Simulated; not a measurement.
# antiNiAs-structured LuSb

Level of theory: DFT, PBE, scalar-relativistic, no spin polarisation; plane waves to 420 eV with PAW datasets, 8×8×6 k-mesh, Gaussian smearing of 0.05 eV. The datasets are the program's generated set soft_2.

```
Lu Sb
1.0
     4.31023    0.00000    0.00000
    -2.15512    3.73277    0.00000
     0.00000    0.00000    7.04409
Lu Sb
2 2
Direct
  0.33333 0.66667 0.25000
  0.66667 0.33333 0.75000
  0.00000 0.00000 0.00000
  0.00000 0.00000 0.50000
```

This is a trial structure: such lanthanide and actinide compounds mostly take the rock-salt structure.

The geometry was relaxed with PBE and stays fixed; the gap of the first row includes a band path, the others are on their meshes. A negative pressure means that the level wants a smaller cell.

| level | k-mesh | gap (eV) | P (GPa) | f electrons (Löwdin) | rough cost (core-min) |
| --- | --- | --- | --- | --- | --- |
| PBE | 8×8×6 | metal | 0.0 | 13.99 | – |
| r²SCAN | 8×8×6, 500 eV | metal | -0.7 | 14.00 | 0.4 |
| PBE with spin–orbit coupling | 8×8×6 | metal | -0.2 | 13.99 | 1.2 |
| PBEsol | 8×8×6 | metal | -2.9 | 13.99 | 0.16 |

(1) What do the gap and the pressure become under LDA (8×8×6)?

Answer:

(1) Gap zero (metallic), pressure -5.0 GPa; cost roughly 9 core-seconds.

**Reading the ladder.**

To first order a pressure P at this geometry moves the equilibrium volume by ΔV/V ≈ P/B0, with B0 = 57 GPa from PBE's equation of state: PBE with spin–orbit coupling −0.21/57.3 = −0.4 %, about 28.2 Å³/atom; r²SCAN −0.67/57.3 = −1.2 %, about 28.0 Å³/atom; PBEsol −2.90/57.3 = −5.1 %, about 26.9 Å³/atom; LDA −4.97/57.3 = −8.7 %, about 25.9 Å³/atom (from 28.33). These are estimates, not relaxations, and those over 6 % overshoot where the cell shrinks, since it stiffens.

The pressures rise from LDA over PBEsol to PBE. The gradient terms favour an uneven density and so weaken the binding; PBEsol's are smaller than PBE's, and LDA has none.

Pressures are a third of the stress tensor's trace; costs are rough, on shared cores (Intel(R) Xeon(R) 6975P-C (Granite Rapids)).
